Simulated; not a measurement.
Structure search for TiZn4N

These are results of DFT PBE, scalar-relativistic, plane waves, PAW, not measurements. All cells share a 420 eV cutoff and Γ-centred k meshes spaced at most about 0.3 Å⁻¹ (about 0.25 or finer for metals, 2π included). No spin polarisation.

Energies over the elements count from the elements' standard structures at the same level (N₂ as a molecule), with no fitted energy shifts.

These are static total energies at zero pressure. Only the structures computed here compete, so a lower one can exist. For metals, differences of a few meV/atom aren't resolved. A magnetic state wasn't ruled out in cells without spin, among them I4/mmm, P3m1.

Invented guesses were relaxed alike, and ends that match in structure were merged. ΔE counts from the first row. Coordination counts Ti or Zn atoms around N (for each partner element, those within 1.25 times its shortest distance or 1.15 times the sum of covalent radii, where it is the nearest in units of that sum or under 1.3; a plus sign parts groups by distance over the sum of covalent radii). The ends were matched against large subsets of the Crystallography Open Database and the Materials Project, so a missing match doesn't prove that a structure is unreported.

```json
{"#": "1", "reached from": "a relaxed cell, shaken at random and relaxed again", "type and space group": "P2_1 (No. 4)", "atoms": "12", "Å³/atom": "14.0", "coordination": "N 5+1", "ΔE (meV/atom)": "0", "gap on mesh (eV)": "0.00", "in databases": "no match"}
{"#": "2", "reached from": "a cell proposed by chemical analogy", "type and space group": "P4/nmm (No. 129)", "atoms": "12", "Å³/atom": "13.8", "coordination": "N 5+1", "ΔE (meV/atom)": "4", "gap on mesh (eV)": "0.00", "in databases": "no match"}
{"#": "3", "reached from": "a cell proposed by chemical analogy", "type and space group": "I4/mmm (No. 139)", "atoms": "6", "Å³/atom": "14.0", "coordination": "N 4+2", "ΔE (meV/atom)": "111", "gap on mesh (eV)": "0.00", "in databases": "no match"}
{"#": "4", "reached from": "a cell proposed by chemical analogy", "type and space group": "P3m1 (No. 156)", "atoms": "6", "Å³/atom": "14.6", "coordination": "N 3+3", "ΔE (meV/atom)": "221", "gap on mesh (eV)": "0.00", "in databases": "no match"}
```

The first two are tied within the noise. The first: Space group P2_1 (No. 4), monoclinic, a = 2.952 Å, b = 2.900 Å, c = 19.602 Å, β = 92.3°. Around Ti lie 5 N at 2.06–2.09 Å, 8 Ti at 2.90–2.95 Å and 4 Zn at 2.97–3.25 Å; around Zn on its first site lie 1 N at 2.33 Å, 8 Zn at 2.60–2.95 Å and 3 Ti at 2.97–3.17 Å; around Zn on its second site lie 12 Zn at 2.59–3.05 Å; Zn on its third site is surrounded by 4 Zn at 2.61–2.69 Å and 8 Zn at 2.90–2.98 Å; around N lie 5 Ti at 2.06–2.09 Å and 1 Zn at 2.33 Å; 1 more site not described. Its energy over the elements is −0.44 eV/atom. Whether it is stable depends on the other phases of the system, which aren't compared here. An observed structure of this formula, if there is one, may be missing.

```cif
data_structure
_symmetry_space_group_name_H-M 'P2_1'
_symmetry_Int_Tables_number 4
_cell_length_a 2.9516
_cell_length_b 2.8995
_cell_length_c 19.6016
_cell_angle_alpha 90.000
_cell_angle_beta 92.334
_cell_angle_gamma 90.000
_cell_volume 167.62
loop_
_atom_site_label
_atom_site_type_symbol
_atom_site_symmetry_multiplicity
_atom_site_Wyckoff_symbol
_atom_site_fract_x
_atom_site_fract_y
_atom_site_fract_z
_atom_site_occupancy
Ti1 Ti 2 a 0.23577 0.04758 0.44659 1
Zn1 Zn 2 a 0.63093 0.51758 0.32848 1
Zn2 Zn 2 a 0.05828 0.99449 0.23919 1
Zn3 Zn 2 a 0.80372 0.92875 0.04718 1
Zn4 Zn 2 a 0.57836 0.95554 0.85763 1
N1 N 2 a 0.73682 0.54892 0.44693 1
```

The second: Space group P4/nmm (No. 129), tetragonal, a = 2.925 Å, c = 19.421 Å. Around Ti lie 5 N at 2.07–2.09 Å, 8 Ti at 2.93–2.94 Å and 4 Zn at 3.10 Å; Zn on its first site has 1 N at 2.31 Å, 4 Zn at 2.70 Å, 4 Zn at 2.93 Å and 4 Ti at 3.10 Å; around Zn on its second site lie 12 Zn at 2.70–2.93 Å; N has 5 Ti at 2.07–2.09 Å and 1 Zn at 2.31 Å; 2 more sites not described. Counting Ti or Zn atoms around N, the first and the second both have N 5+1. Cells relaxed within their symmetry can be saddle points.

Space group P4/nmm:1 (No. 129). a = 2.925 Å, b = 2.925 Å, c = 19.421 Å, α = 90.00°, β = 90.00°, γ = 90.00°
| atom | site | symmetry | x | y | z |
| --- | --- | --- | --- | --- | --- |
| Ti | 2c | 4mm | 0.0000 | 0.5000 | 0.9462 |
| Zn | 2c | 4mm | 0.5000 | 0.0000 | 0.8274 |
| Zn | 2c | 4mm | 0.0000 | 0.5000 | 0.7384 |
| Zn | 2c | 4mm | 0.0000 | 0.5000 | 0.5482 |
| Zn | 2c | 4mm | 0.0000 | 0.5000 | 0.3562 |
| N | 2c | 4mm | 0.5000 | 0.0000 | 0.9464 |
